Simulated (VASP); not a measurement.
# Zn (an interface model) in VASP: notebook

One crystal, Zn (an interface model), is run at these levels: PBE; tasks: relaxation of cell and atoms, single point.

Program: VASP 6.6.1. These are calculated values, not measurements. Logs are shortened: lines on timing, memory, paths and dates and some standing lists are left out, and cuts for length are marked.

### 1 The structure

The cell holds a interface, 4 atoms: a = 2.686 Å, b = 2.686 Å, c = 9.843 Å, α = 90.00°, β = 90.00°, γ = 120.00°.

The cell was built by a generator and needn't be a form met in nature.

### 2 Relaxation of cell and atoms, PBE

INCAR

```
SYSTEM = Zn
PREC = Accurate
ENCUT = 700
EDIFF = 1E-7
ISMEAR = 1
SIGMA = 0.1
LREAL = .False.
LASPH = .True.
NELM = 120
ALGO = Normal
ISIF = 3
LWAVE = .False.
LCHARG = .False.
GGA = PE
IBRION = 2
NSW = 90
EDIFFG = -0.01
LATTICE_CONSTRAINTS = .FALSE. .FALSE. .TRUE.
KPAR = 2
```

KPOINTS

```
Automatic mesh
0
Gamma
  20 20 8
  0 0 0
```

POSCAR

```
Zn
1.0
    2.6862855300      0.0000000000      0.0000000000
   -1.3431427700      2.3263915500      0.0000000000
    0.0000000000      0.0000000000      9.8428782800
Zn
4
Direct
    0.0000000000      0.0000000000      0.0000000000
    0.3333330000      0.6666670000      0.2500000000
    0.6666670000      0.3333330000      0.5000000000
    0.3333330000      0.6666670000      0.7500000000
```

Potentials or basis: VASP PAW PBE potentials, release 64 (Zn).

Run with:

```console
> cat potpaw_PBE.64/Zn/POTCAR > POTCAR
> mpirun -np 2 vasp_std > vasp.out
```

OUTCAR:

```text
SYSTEM = Zn
   PREC = Accurate
   ENCUT = 700
   EDIFF = 1E-7
   ISMEAR = 1
   LREAL = .False.
   LASPH = .True.
   NELM = 120
   ISIF = 3
   GGA = PE
   IBRION = 2
   NSW = 90
   EDIFFG = -0.01

 ion  position               nearest neighbor table
   1  0.000  0.000  0.000-   2 2.91   4 2.91   2 2.91   4 2.91   2 2.91   4 2.91
   2  0.333  0.667  0.250-   3 2.91   1 2.91   3 2.91   1 2.91   1 2.91   3 2.91
   3  0.667  0.333  0.500-   2 2.91   4 2.91   2 2.91   4 2.91   2 2.91   4 2.91
   4  0.333  0.667  0.750-   3 2.91   1 2.91   3 2.91   1 2.91   1 2.91   3 2.91

  LATTYP: Found a hexagonal cell.
 ALAT       =     2.6862855300
 C/A-ratio  =     3.6641221382

  Lattice vectors:

 A1 = (   2.6862855300,   0.0000000000,   0.0000000000)
 A2 = (  -1.3431427700,   2.3263915500,   0.0000000000)
 A3 = (   0.0000000000,   0.0000000000,   9.8428782800)

Analysis of symmetry for initial positions (statically):
=====================================================================
 Subroutine PRICEL returns:
 Original cell was already a primitive cell.

 Routine SETGRP: Setting up the symmetry group for a
 hexagonal supercell.

 Subroutine GETGRP returns: Found 24 space group operations
 (whereof 12 operations were pure point group operations)
 out of a pool of 24 trial point group operations.

The static configuration has the point symmetry D_3h.
 The point group associated with its full space group is D_6h.

Analysis of symmetry for dynamics (positions and initial velocities):
=====================================================================
 Subroutine PRICEL returns:
 Original cell was already a primitive cell.

 Routine SETGRP: Setting up the symmetry group for a
 hexagonal supercell.

 Subroutine GETGRP returns: Found 24 space group operations
 (whereof 12 operations were pure point group operations)
 out of a pool of 24 trial point group operations.

The dynamic configuration has the point symmetry D_3h.
 The point group associated with its full space group is D_6h.

 Subroutine INISYM returns: Found 24 space group operations
 (whereof 12 operations are pure point group operations),
 and found     1 'primitive' translations

----------------------------------------------------------------------------------------

                                     Primitive cell
[... 90 lines left out ...]
   LNONCOLLINEAR =      F non collinear calculations
   LSORBIT =      F    spin-orbit coupling
   LASPH  =      T    aspherical Exc in radial PAW
   ENCUT  =  700.0 eV  51.45 Ry    7.17 a.u.   5.80  5.80 21.23*2*pi/ulx,y,z
   NELM   =    120;   NELMIN=  2; NELMDL= -5     # of ELM steps
   EDIFF  = 0.1E-06   stopping-criterion for ELM
   LREAL  =      F    real-space projection
   EDIFFG = -.1E-01   stopping-criterion for IOM
   NSW    =     90    number of steps for IOM
   IBRION =      2    ionic relax: 0-MD 1-quasi-New 2-CG
   NFREE  =      1    steps in history (QN), initial steepest desc. (CG)
   ISIF   =      3    stress and relaxation
   ISYM   =      2    0-nonsym 1-usesym 2-fastsym
   POTIM  = 0.5000    time-step for ionic-motion
   TEBEG  =    0.0;   TEEND  =   0.0 temperature during run
   PSTRESS=    0.0 pullay stress
   NELECT =      48.0000    total number of electrons
   NUPDOWN=      -1.0000    fix difference up-down
   EMIN   =  10.00;   EMAX   =-10.00  energy-range for DOS
   EFERMI =   0.00;   METHOD = LEGACY
   ISMEAR =     1;   SIGMA  =   0.10  broadening in eV -4-tet -1-fermi 0-gaus
   EFERMI_NEDOS =   21; number of points for ismear=-14 and -15
   IALGO  =     38    algorithm
   IMIX   =      4    mixing-type and parameters
     AMIX     =   0.40;   BMIX     =  1.00
     AMIX_MAG =   1.60;   BMIX_MAG =  1.00
  volume/ion in A,a.u.               =      15.38       103.78
  Fermi-wavevector in a.u.,A,eV,Ry     =   1.507195  2.848186 30.907509  2.271638
  Thomas-Fermi vector in A             =   2.617813
   LORBIT       =      0    0 simple, 1 ext, 2 COOP (PROOUT), +10 PAW based schemes
   GGA     = PE    functional components
   LHFCALC =     F    Hartree Fock is set to
   AEXX    =    0.0000 exact exchange contribution
   IVDW    =     0    specifies the selected vdW correction
   LEPSILON=     F    determine dielectric tensor
   LRPA    =     F    only Hartree local field effects (RPA)
 conjugate gradient relaxation of ions
 non-spin polarized calculation
 Methfessel and Paxton  Order N= 1 SIGMA  =   0.10
  energy-cutoff  :      700.00
  volume of cell :       61.51
 maximum number of plane-waves:      2608
 NGX is ok and might be reduce to    24
   NGX = 11   NGY = 11   NGZ = 43

 number of electron      48.0000003 magnetization

 Free energy of the ion-electron system (eV)
  ---------------------------------------------------
  ext. energy  EPLUGINS =         0.00000000
  ---------------------------------------------------
  free energy    TOTEN  =        -4.37982899 eV

  energy without entropy =       -4.37934850  energy(sigma->0) =       -4.37966882

 E-fermi :   3.0395     XC(G=0): -11.4969

 val. band max:        3.0305256629   @ k =   0.2500   0.1000   0.0000
 cond. band min:       3.0399352321   @ k =   0.3500   0.2000   0.3750
 fundamental gap:      0.0094095693
 Fermi energy:         3.0395121277

 k-point     1 :       0.0000    0.0000    0.0000
  band No.  band energies     occupation
      1      -7.2757      2.00000
      2      -5.9874      2.00000
      3      -5.9864      2.00000
      4      -5.4935      2.00000
      5      -4.8203      2.00000
      6      -4.6217      2.00000
[... 733 lines left out ...]
     27       9.2884      0.00000
     28       9.3109      0.00000

 [... further k-points ...]
[... 5 lines left out ...]
  --------------------------------------------------------------------------------------
  -------------------------------------------------------------------------------------
  Total       -0.4444366     -0.4444366     -0.0018993      0.0000000      0.0000000      0.0000000
  in kB      -11.5761266    -11.5761269     -0.0494714      0.0000000      0.0000000      0.0000000
  external PRESSURE =      -7.7339083 kB  Pullay stress =       0.0000000 kB

 VOLUME and BASIS-vectors are now :
 -----------------------------------------------------------------------------
  energy-cutoff  :      700.00
  volume of cell :       61.51
      direct lattice vectors                 reciprocal lattice vectors
     2.686285530  0.000000000  0.000000000     0.372261247  0.214925128  0.000000000
    -1.343142770  2.326391550  0.000000000     0.000000000  0.429850255  0.000000000
     0.000000000  0.000000000  9.842878280     0.000000000  0.000000000  0.101596299

 POSITION                                       TOTAL-FORCE (eV/Angst)
 -----------------------------------------------------------------------------------
      0.00000      0.00000      0.00000        -0.000000     -0.000000      0.000000
     -0.00000      1.55093      2.46072        -0.000000     -0.000000      0.000000
      1.34314      0.77546      4.92144         0.000000      0.000000      0.000000
     -0.00000      1.55093      7.38216         0.000000     -0.000000     -0.000000
 -----------------------------------------------------------------------------------
    total drift:                                0.000148     -0.000085      0.000000

  FREE ENERGIE OF THE ION-ELECTRON SYSTEM (eV)
  ---------------------------------------------------
  free  energy   TOTEN  =        -4.3798289853 eV

  energy  without entropy=       -4.3793484951  energy(sigma->0) =       -4.37966882

 reached required accuracy - stopping structural energy minimisation
```

OSZICAR:

```text
N       E                     dE             d eps       ncg     rms          rms(c)
DAV:   1     0.316170679287E+03    0.31617E+03   -0.29010E+04 12376   0.331E+03
DAV:   2     0.136514175977E+02   -0.30252E+03   -0.29391E+03 12320   0.493E+02
DAV:   3    -0.454977465585E+01   -0.18201E+02   -0.18018E+02 13128   0.134E+02
DAV:   4    -0.478258185889E+01   -0.23281E+00   -0.23225E+00 13352   0.154E+01
DAV:   5    -0.478331242911E+01   -0.73057E-03   -0.73011E-03 13156   0.629E-01    0.545E+00
DAV:   6    -0.440288659613E+01    0.38043E+00   -0.21663E+00 13504   0.249E+01    0.416E+00
DAV:   7    -0.438835659372E+01    0.14530E-01   -0.70068E-02 13300   0.385E+00    0.226E+00
DAV:   8    -0.437988961280E+01    0.84670E-02   -0.54442E-03 15208   0.196E+00    0.116E-01
DAV:   9    -0.437980152062E+01    0.88092E-04   -0.10578E-03 14592   0.117E+00    0.484E-02
DAV:  10    -0.437983105744E+01   -0.29537E-04   -0.44362E-04 14252   0.437E-01    0.285E-02
DAV:  11    -0.437982947784E+01    0.15796E-05   -0.17305E-04 13348   0.441E-01    0.116E-02
DAV:  12    -0.437982920684E+01    0.27099E-06   -0.16656E-05 12992   0.123E-01    0.360E-03
DAV:  13    -0.437982917438E+01    0.32457E-07   -0.56838E-06 13308   0.604E-02    0.291E-03
DAV:  14    -0.437982899758E+01    0.17681E-06   -0.86292E-07 12708   0.253E-02    0.534E-04
DAV:  15    -0.437982898530E+01    0.12274E-07   -0.87314E-08  6668   0.538E-03
   1 F= -.43798290E+01 E0= -.43796688E+01  d E =-.437983E+01
```

Run time: 2 min. Hardware: 2 MPI ranks of Intel Xeon 6975P-C (Granite Rapids), shared host; peak memory 0.52 GiB.

Results:

```yaml
Free_energy: -4.3798 eV
Pressure_after_relaxing: -0.8 GPa
Band_gap_on_the_k_mesh: none (metal or under the smearing width)
```

Stress tensor (GPa, compression positive):
```
-1.16  0.00  0.00
 0.00 -1.16  0.00
 0.00  0.00  0.00
```

Final structure:
```yaml
crystal:
  lattice:
    - [2.68629, 0.00000, 0.00000]
    - [-1.34314, 2.32639, 0.00000]
    - [0.00000, 0.00000, 9.84288]
  atoms:
    - { symbol: Zn, position: [0.00000, 0.00000, 0.00000] }
    - { symbol: Zn, position: [0.33333, 0.66667, 0.25000] }
    - { symbol: Zn, position: [0.66667, 0.33333, 0.50000] }
    - { symbol: Zn, position: [0.33333, 0.66667, 0.75000] }
```

Caveat: the relaxation stopped at its first step, so nothing moved.

### 3 Single point, PBE

INCAR

```
SYSTEM = Zn
PREC = Accurate
ENCUT = 700
EDIFF = 1E-7
ISMEAR = 1
SIGMA = 0.1
LREAL = .False.
LASPH = .True.
NELM = 80
ALGO = Normal
ISIF = 2
LWAVE = .False.
LCHARG = .False.
GGA = PE
NBANDS = 32
KPAR = 2
```

KPOINTS is that of step 2.

POSCAR

```
Zn                                      
1.0
    2.6862855300      0.0000000000      0.0000000000
   -1.3431427700      2.3263915500      0.0000000000
    0.0000000000      0.0000000000      9.8428782800
  Zn            
     4
Direct
     0.0000000000000000    0.0000000000000000    0.0000000000000000
     0.3333330000000032    0.6666669999999968    0.2500000000000000
     0.6666669999999968    0.3333330000000032    0.5000000000000000
     0.3333330000000032    0.6666669999999968    0.7500000000000000
```

Potentials or basis: VASP PAW PBE potentials, release 64 (Zn).

Run with:

```console
> cat potpaw_PBE.64/Zn/POTCAR > POTCAR
> mpirun -np 2 vasp_std > vasp.out
```

OUTCAR:

```text
SYSTEM = Zn
   PREC = Accurate
   ENCUT = 700
   EDIFF = 1E-7
   ISMEAR = 1
   LREAL = .False.
   LASPH = .True.
   NELM = 80
   ISIF = 2
   GGA = PE

 ion  position               nearest neighbor table
   1  0.000  0.000  0.000-   2 2.91   4 2.91   2 2.91   4 2.91   2 2.91   4 2.91
   2  0.333  0.667  0.250-   3 2.91   1 2.91   3 2.91   1 2.91   1 2.91   3 2.91
   3  0.667  0.333  0.500-   2 2.91   4 2.91   2 2.91   4 2.91   2 2.91   4 2.91
   4  0.333  0.667  0.750-   3 2.91   1 2.91   3 2.91   1 2.91   1 2.91   3 2.91

  LATTYP: Found a hexagonal cell.
 ALAT       =     2.6862855300
[... 1036 lines left out ...]

 [... further k-points ...]
[... 5 lines left out ...]
  --------------------------------------------------------------------------------------
  -------------------------------------------------------------------------------------
  Total       -0.4440559     -0.4440559     -0.0016352      0.0000000      0.0000000      0.0000000
  in kB      -11.5662112    -11.5662116     -0.0425925      0.0000000      0.0000000      0.0000000
  external PRESSURE =      -7.7250051 kB  Pullay stress =       0.0000000 kB

 VOLUME and BASIS-vectors are now :
 -----------------------------------------------------------------------------
  energy-cutoff  :      700.00
  volume of cell :       61.51
      direct lattice vectors                 reciprocal lattice vectors
     2.686285530  0.000000000  0.000000000     0.372261247  0.214925128  0.000000000
    -1.343142770  2.326391550  0.000000000     0.000000000  0.429850255  0.000000000
     0.000000000  0.000000000  9.842878280     0.000000000  0.000000000  0.101596299

 POSITION                                       TOTAL-FORCE (eV/Angst)
 -----------------------------------------------------------------------------------
      0.00000      0.00000      0.00000        -0.000000      0.000000      0.000000
     -0.00000      1.55093      2.46072        -0.000000     -0.000000      0.000000
      1.34314      0.77546      4.92144         0.000000      0.000000      0.000000
     -0.00000      1.55093      7.38216         0.000000     -0.000000     -0.000000
 -----------------------------------------------------------------------------------
    total drift:                                0.000148     -0.000085      0.000000

  FREE ENERGIE OF THE ION-ELECTRON SYSTEM (eV)
  ---------------------------------------------------
  free  energy   TOTEN  =        -4.3798289857 eV

  energy  without entropy=       -4.3793484840  energy(sigma->0) =       -4.37966882
```

OSZICAR:

```text
N       E                     dE             d eps       ncg     rms          rms(c)
DAV:   1     0.333383278191E+03    0.33338E+03   -0.27872E+04 14192   0.289E+03
DAV:   2     0.181243636754E+02   -0.31526E+03   -0.29977E+03 14088   0.467E+02
DAV:   3    -0.446322943773E+01   -0.22588E+02   -0.22350E+02 15968   0.131E+02
DAV:   4    -0.478272861302E+01   -0.31950E+00   -0.31936E+00 15696   0.164E+01
DAV:   5    -0.478331748194E+01   -0.58887E-03   -0.58885E-03 16240   0.634E-01    0.545E+00
DAV:   6    -0.440352871846E+01    0.37979E+00   -0.18109E+00 16336   0.217E+01    0.417E+00
DAV:   7    -0.438840113702E+01    0.15128E-01   -0.62091E-02 15952   0.341E+00    0.226E+00
DAV:   8    -0.437987349576E+01    0.85276E-02   -0.53449E-03 18392   0.184E+00    0.113E-01
DAV:   9    -0.437980039313E+01    0.73103E-04   -0.10151E-03 18904   0.107E+00    0.480E-02
DAV:  10    -0.437982902175E+01   -0.28629E-04   -0.32095E-04 18272   0.377E-01    0.257E-02
DAV:  11    -0.437982894480E+01    0.76958E-07   -0.13624E-04 16184   0.351E-01    0.945E-03
DAV:  12    -0.437982920640E+01   -0.26160E-06   -0.14541E-05 15976   0.895E-02    0.278E-03
DAV:  13    -0.437982915124E+01    0.55162E-07   -0.32567E-06 16096   0.493E-02    0.229E-03
DAV:  14    -0.437982900364E+01    0.14760E-06   -0.47796E-07 14216   0.173E-02    0.258E-04
DAV:  15    -0.437982898568E+01    0.17956E-07   -0.81780E-08  8200   0.297E-03
   1 F= -.43798290E+01 E0= -.43796688E+01  d E =-.480502E-03
```

stdout:

```text
POSCAR found type information on POSCAR Zn
 POSCAR found :  1 types and       4 ions
 scaLAPACK will be used
 LDA part: xc-table for (Slater+PW92), standard interpolation
 POSCAR, INCAR and KPOINTS ok, starting setup
 FFT: planning ... GRIDC
 FFT: planning ... GRID_SOFT
 FFT: planning ... GRID
 WAVECAR not read
 entering main loop
```

Wall time 2.1 min (2 MPI ranks of Intel Xeon 6975P-C (Granite Rapids), shared host); peak memory 0.55 GiB.

What came out:

| Item | Value |
| --- | --- |
| Free energy | -4.3798 eV |
| Pressure | -0.8 GPa |
| Band gap on the k mesh | none (metal or under the smearing width) |

Levels at points of the mesh, in eV from the Fermi level:
```csv
k point,band 21,band 22,band 23,band 24,band 25,band 26,band 27,band 28
"(0.00, 0.00, 0.00)",-7.18,-7.07,-7.07,-3.52,-2.90,4.80,4.80,13.96
"(0.50, 0.00, 0.00)",-2.79,-2.45,-1.82,-1.63,-0.12,-0.08,3.03,3.77
"(0.00, 0.00, 0.50)",-7.11,-7.11,-6.03,-6.03,0.44,0.44,9.77,9.77
"(0.50, 0.00, 0.50)",-2.57,-2.57,-1.96,-1.96,0.68,0.68,1.79,1.79
```
